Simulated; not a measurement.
Relaxed sheet of W2NCl2 (a trial structure of the M2XT2 fcc type):

```
CELL_PARAMETERS angstrom
2.92301 0.00000 0.00000
-1.46151 2.53140 0.00000
0.00000 0.00000 35.85688
ATOMIC_POSITIONS crystal
W 0.33333 0.66667 0.51404
W 0.66667 0.33333 0.43417
N 0.00000 0.00000 0.47411
Cl 0.66667 0.33333 0.56608
Cl 0.33333 0.66667 0.38213
```

Level of theory: DFT PBE+D3(BJ), scalar-relativistic, plane waves, PAW. Cutoff 420 eV; k points 15×15×1 on the computed 5-atom cell (Γ-centred); Gaussian smearing, width 0.10 eV; no spin polarisation. The sheet is isolated along c (Coulomb cut-off).

Atoms relax at each strain; stress is positive in compression. Unstrained: gap none (metal or semimetal), thickness 6.596 Å.

Question: How does it respond to biaxial strain of -4, -2, +2, +4, +7 %?

Answer:
```
strain (%)  ΔE (meV/cell)  σxx (N/m)  σyy (N/m) gap thickness (Å)
        -4          370.7      22.29      22.29  none (metal or semimetal)          6.745
        -2           86.5       9.80       9.80  none (metal or semimetal)          6.672
        +2           73.3      -7.27      -7.27  none (metal or semimetal)          6.509
        +4          264.0     -12.33     -12.33  none (metal or semimetal)          6.406
        +7          674.4     -14.77     -14.77  none (metal or semimetal)          6.190
```

Spin-orbit coupling is left out, which matters for the bands of heavy elements. Spin polarisation was left out, and a magnetic state may lie lower.

Wall-clock times with 5 atoms in the input, where recorded: PBE+D3(BJ) relaxation (5 runs), 67 to 94 s each; PBE+D3(BJ) cell relaxation, 2.7 min. They ran on one thread (processor not recorded). Each time covers all that its run computed. The program was a development build.
